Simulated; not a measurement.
Level of theory: DFT PBE, scalar-relativistic, plane waves, PAW. Cutoff 420 eV, Γ-centred meshes of about 0.25 Å⁻¹ or finer for metals and 0.3 Å⁻¹ for insulators (2π included), Gaussian smearing. Collinear spin where magnetic atoms keep a moment.

Temperature and zero-point effects are left out.

Compare these two cells of In₂WSe₃, each relaxed at this level.

A. (no moments)

Space group Pm (No. 6). a = 6.512 Å, b = 3.582 Å, c = 6.890 Å, α = 90.00°, β = 95.73°, γ = 90.00°
```csv
atom,site,symmetry,x,y,z
In,1b,m,0.6951,0.5000,0.5186
In,1a,m,0.7884,0.0000,0.0571
W,1b,m,0.4572,0.5000,0.1483
Se,1b,m,0.3962,0.5000,0.8122
Se,1a,m,0.2252,0.0000,0.2556
Se,1a,m,0.9378,0.0000,0.7082
```

B. (ferromagnetic moments up to 0.9 μB)

Space group P6_3/mcm (No. 193). a = 7.646 Å, b = 7.646 Å, c = 6.232 Å, α = 90.00°, β = 90.00°, γ = 120.00°
```
atom  site  symmetry       x       y       z
  In    4d       3.2  0.3333  0.6667  0.0000
   W    2b      -3.m  0.0000  0.0000  0.0000
  Se    6g       m2m  0.7293  0.0000  0.7500
```

Question: Which would you expect to be lower, and how large is the difference?

Answer: B is lower, by 55 meV/atom. A has space group Pm (No. 6), 26.7 Å³/atom and a gap of 0.21 eV on its mesh; B has In and W ordered on nickel arsenide sites, space group P6_3/mcm (No. 193), 26.3 Å³/atom and no gap. Counting Se atoms around In and W (those within 1.25 times the shortest such distance or 1.15 times the sum of covalent radii; a plus sign parts nearer from farther groups; the shortest distance is added where it is long for a bond; a slash parts the counts of unlike sites), A has In 1+1/2+1, W 3 and B has In 6 from 3.2 Å, W 6. Their magnetic states differ too, which can make part of the margin. In A, around In on its first site lie 2 Se at 2.65 Å, 1 W at 2.85 Å and 1 Se at 2.94 Å; W is surrounded by 1 Se at 2.31 Å, 2 Se at 2.50 Å and 3 In at 2.85–2.92 Å; around Se on its first site lie 1 W at 2.31 Å and 1 In at 2.94 Å; 3 more sites not described. In B, around In lie 2 In at 3.12 Å and 6 Se at 3.22 Å; W has 6 Se at 2.59 Å and 2 W at 3.12 Å; around Se lie 2 W at 2.59 Å and 4 In at 3.22 Å. Both come from trial cells of a structure search, whose lowest cell (P-6m2, 27.1 Å³/atom) lies 102 meV/atom below the lower of the two.

These runs have no spin–orbit coupling, which can matter for W. Kohn–Sham gaps at this level usually fall short of measured ones. Another magnetic order may lie lower. Small gaps are read on the mesh alone, and bands can cross between its points. Cells relaxed within their symmetry can be saddle points. Some structure types and database cells were kept out of the candidates from the start, so a known form may be missing.

Run times: 3 of the runs behind this (PBE cell relaxation; inputs of 6 to 12 atoms) took 6 to 13 min of wall time each, on one thread of Intel Xeon at 2.7 GHz. Launch command: `dft run input.yaml --threads 1 --pin off --max-ram 2560MiB --backend cpu --events-out ev --progress --plain --runs-dir out`. The hosts were shared, so the times are rough. The program was a development build.
